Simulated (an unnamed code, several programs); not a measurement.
LaYN₂ as one 4-atom ordering (P3m1) on the wurtzite lattice, relaxed with r2SCAN in the unnamed code (plane waves, PAW): space group P3m1 (No. 156), trigonal; conventional cell a = 4.052 Å, c = 5.543 Å, 19.70 Å³ an atom. Y has 4 N at 2.25–2.36 Å; La has 4 N at 2.38–2.55 Å; N has 1 Y at 2.25 Å and 3 La at 2.38 Å; N has 3 Y at 2.36 Å and 1 La at 2.55 Å. The cell was then scaled with its shape and fractional coordinates held, which makes it stiffer than a relaxed compression. Spin-unpolarised throughout. Whether this structure exists isn't addressed.

```csv
V (Å³/atom),E (meV/atom)
18.519,27.48
19.701,0.00
20.292,5.92
20.883,22.59
```

**Question.** Pass a cubic E = c₀ + c₁u + c₂u² + c₃u³, with u = V − 19.849 Å³, through these points.

**Answer.** c₀ = 0.38, c₁ = +5.136, c₂ = 17.285, c₃ = -1.4271 (meV and Å³).

**Question.** Where is the minimum, and what bulk modulus follows?

**Answer.** dE/du = 0 at u = -0.146, so V₀ = 19.70 Å³. B = V₀ d²E/dV² = 19.70 × (2c₂ + 6c₃u) = 19.70 × 35.820 = 706 meV/Å³, and 1 meV/Å³ is 0.16022 GPa: 113 GPa. A third-order Birch-Murnaghan fit to all five points gives 19.70 Å³ and 112 GPa.

**Question.** Predict the energy and the pressure at the withheld volume, 19.110 Å³.

**Answer.** With u = -0.739: E ≈ 6.60 meV and P = −dE/dV ≈ +3.65 GPa. The run gives 6.53 meV and, from its stress, +3.63 GPa.

Time and hardware: 5 of the runs behind this (r2SCAN single point; inputs of 4 atoms) needed 5.8 to 7.1 s of wall time each (median 6.6 s), on 2 threads of Arm Neoverse V1. Launch command: `dft run input.yaml --threads 2 --pin off --max-ram 2764MiB --backend cpu --events-out ev --progress --plain --runs-dir out`. The hosts were shared, so the times are rough. The unnamed code was a development build.
